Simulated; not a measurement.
The calculation used DFT PBE, scalar-relativistic, plane waves, PAW. Settings: cutoff 420 eV, Γ-centred meshes spaced at most about 0.3 Å⁻¹, and about 0.25 Å⁻¹ or finer for metals (2π included), Gaussian smearing. Spin is collinear.

Each guess is relaxed in cell and atoms at zero pressure, on a coarse mesh first where it starts far from rest and then on a converged one. The steps can't lower the symmetry of the start, but it can rise. Energies are static (0 K, no zero-point motion).

Two unrelaxed guesses for YF4:

Guess 1.

```cif
data_structure
_symmetry_space_group_name_H-M 'Pm-3m'
_symmetry_Int_Tables_number 221
_cell_length_a 4.0294
_cell_length_b 4.0294
_cell_length_c 4.0294
_cell_angle_alpha 90.000
_cell_angle_beta 90.000
_cell_angle_gamma 90.000
_cell_volume 65.42
loop_
_atom_site_label
_atom_site_type_symbol
_atom_site_symmetry_multiplicity
_atom_site_Wyckoff_symbol
_atom_site_fract_x
_atom_site_fract_y
_atom_site_fract_z
_atom_site_occupancy
Y1 Y 1 a 0.00000 0.00000 0.00000 1
F1 F 1 b 0.50000 0.50000 0.50000 1
F2 F 3 c 0.00000 0.50000 0.50000 1
```

Guess 2.

```cif
data_structure
_symmetry_space_group_name_H-M 'Pm-3m'
_symmetry_Int_Tables_number 221
_cell_length_a 4.3064
_cell_length_b 4.3064
_cell_length_c 4.3064
_cell_angle_alpha 90.000
_cell_angle_beta 90.000
_cell_angle_gamma 90.000
_cell_volume 79.86
loop_
_atom_site_label
_atom_site_type_symbol
_atom_site_symmetry_multiplicity
_atom_site_Wyckoff_symbol
_atom_site_fract_x
_atom_site_fract_y
_atom_site_fract_z
_atom_site_occupancy
Y1 Y 1 b 0.50000 0.50000 0.50000 1
F1 F 3 d 0.50000 0.00000 0.00000 1
F2 F 1 a 0.00000 0.00000 0.00000 1
```

Question: Which guess leads to the lower structure, and by how much?

Answer: Both fall into one structure. Guess 1: Pm-3m at 13.1 Å³/atom → Pm-3m at 12.9 Å³/atom; Guess 2: Pm-3m at 16.0 Å³/atom → Pm-3m at 12.9 Å³/atom. Conventional cell: a = 4.013 Å. Y is surrounded by 12 F at 2.84 Å and 8 F at 3.48 Å; F on a site of symmetry 4/mmm has 2 F at 2.01 Å, 4 Y at 2.84 Å and 8 F at 2.84 Å; around F on a site of symmetry m-3m lie 6 F at 2.01 Å (long contacts).

```cif
data_structure
_symmetry_space_group_name_H-M 'Pm-3m'
_symmetry_Int_Tables_number 221
_cell_length_a 4.0132
_cell_length_b 4.0132
_cell_length_c 4.0132
_cell_angle_alpha 90.000
_cell_angle_beta 90.000
_cell_angle_gamma 90.000
_cell_volume 64.63
loop_
_atom_site_label
_atom_site_type_symbol
_atom_site_symmetry_multiplicity
_atom_site_Wyckoff_symbol
_atom_site_fract_x
_atom_site_fract_y
_atom_site_fract_z
_atom_site_occupancy
Y1 Y 1 a 0.00000 0.00000 0.00000 1
F1 F 3 c 0.00000 0.50000 0.50000 1
F2 F 1 b 0.50000 0.50000 0.50000 1
```

Ends held by symmetry can be saddle points. This end isn't the lowest form computed: that has space group Im-3m (No. 229) and lies 1.39 eV/atom below it. The magnetic state reached may not be the lowest. Some structure types and database cells were kept out of the candidates from the start, so a known form may be missing.
